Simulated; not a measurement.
# Charge transition levels of a S vacancy in rocksalt PbS

Supercell of 63 atoms (a = 11.800 Å, b = 11.800 Å, c = 11.800 Å, α = 90.00°, β = 90.00°, γ = 90.00°), the single k point (¼, ¼, ¼) without its symmetry partners, the program with PAW and plane waves, without spin–orbit coupling. Each charge state was relaxed with PBEsol; other functionals are single points on PBEsol atoms; where several starts ran, each row takes the lowest. The valence top and gap of the host come from its small cell on a dense mesh, with the band extrema sought between the mesh points, lined up by the mean potential. Energies hold the monopole and alignment terms (assumed dielectric constant 170) and put the Fermi level at the host's valence top.

PBEsol (host gap 0.19 eV):

```csv
charge,energy less that of q = +2 (eV),moment (μB),nearest atoms to the placed atom or the middle of the vacant sites (Å)
+2,0.000,0 (no spin),"Pb 3.13, Pb 3.13, Pb 3.13, Pb 3.14, Pb 3.14, Pb 3.14"
+1,0.089,1.0,"Pb 3.00, Pb 3.00, Pb 3.01, Pb 3.01, Pb 3.01, Pb 3.02"
0,0.010,0 (no spin),"Pb 2.88, Pb 2.88, Pb 2.88, Pb 2.89, Pb 2.89, Pb 2.89"
−1*,0.971,0.0,"Pb 2.87, Pb 2.88, Pb 2.88, Pb 2.88, Pb 2.88, Pb 2.88"
```

(1) Where do the PBEsol transition levels lie? A level (q/q′) is [E(q′) − E(q)]/(q − q′).

HSE06 (host gap 0.71 eV):

| charge | energy less that of q = +2 (eV) | moment (μB) | nearest atoms to the placed atom or the middle of the vacant sites (Å) |
| --- | --- | --- | --- |
| +2 | 0.000 | 0 (no spin) | Pb 3.13, Pb 3.13, Pb 3.13, Pb 3.14, Pb 3.14, Pb 3.14 |
| 0 | 0.404 | 0 (no spin) | Pb 2.88, Pb 2.88, Pb 2.88, Pb 2.89, Pb 2.89, Pb 2.89 |

(2) Where do the HSE06 transition levels lie? A level (q/q′) is [E(q′) − E(q)]/(q − q′).

* the charge sits partly or wholly in a band of the host, so this cell can't place a level with this state, and a match or miss with it says little.

A level within a few tenths of an eV of an edge may be shallow, or near the edge only because that functional's gap is too small. A cell of this size at one k point can't place a shallow carrier.

Each state relaxed from few starts and may have missed a lower structure; the structure can change with the charge, also beyond the atoms listed.

The alignment term reaches 0.44 eV here, and the levels are uncertain by a good part of that.

Spin–orbit coupling would shift the host's band edges by tenths of an eV or more.

By PBEsol the host's top filled band at this k point lies 0.58 eV below the valence top and its lowest empty band 0.80 eV above the conduction edge. A charge in those bands shifts the levels by as much, and the point-charge term doesn't apply to it.

A level outside the gap means that one of its two charge states isn't stable for a Fermi level in the gap, in this cell.

Results:

(1) Among the charges computed, from the valence top: (+2/0) at 0.00 eV; (0/−1) at 0.96 eV (with a starred state), above the gap. The state +1 is never the lowest among those computed.

(2) Among the charges computed, from the valence top: (+2/0) at 0.20 eV, across charges that are missing here (it is a level only if those are never the lowest).

Filling the vacancy draws the surrounding Pb atoms inward, from about 3.13 Å at +2 through 3.00 Å at +1 to 2.88 Å in the neutral state. The likely reason is a vacancy orbital built from Pb 6p lobes that point into the empty site and bond with one another. When it is empty, the Pb ions repel each other and lean towards their remaining S neighbours; two electrons pull them together. The marked −1 state barely continues the contraction, as expected if its extra electron isn't held in that orbital.

This relaxation could also explain why +1 is skipped in PBEsol, with the lattice gain outweighing the repulsion of the paired electrons, but the energies involved are too small to establish negative-U behaviour.

Taken literally, a (+2/0) level near the valence top would make the vacancy a poor electron donor, at odds with the well-known n-type conduction of sulfur-poor PbS. The small, sparsely sampled cell probably favours the filled vacancy orbital over electrons released to the conduction band, so the results don't rule out shallow donor behaviour.

Time and hardware: 16 timed runs behind this took 1.3 s to 4 min of wall time each (median 16 s), on 2 to 8 threads of AMD EPYC 7R13 or Arm Neoverse V2 (where recorded), plus one NVIDIA GB300 or H100 GPU for 12 of the runs. Of these: PBEsol single point (5 runs), 1.3 to 21 s each on 2 to 8 threads, plus one NVIDIA GB300 or H100 GPU for 3 of the runs; PBEsol relaxation (3 runs, 63 atoms), 11 to 17 s each on one NVIDIA GB300 or H100 GPU, with 4 to 8 threads; HSE06 single point (7 runs), 6 s to 4 min each on 2 to 8 threads, plus one NVIDIA GB300 or H100 GPU for 5 of the runs. Launch command of the longest: `dft run in.yaml --threads 7 --pin off --max-ram 13300MiB --runs-dir r --events-out ev --progress --plain`. The times give a sense of scale, and aren't a controlled comparison. Some machines were shared, and the program was a development build.
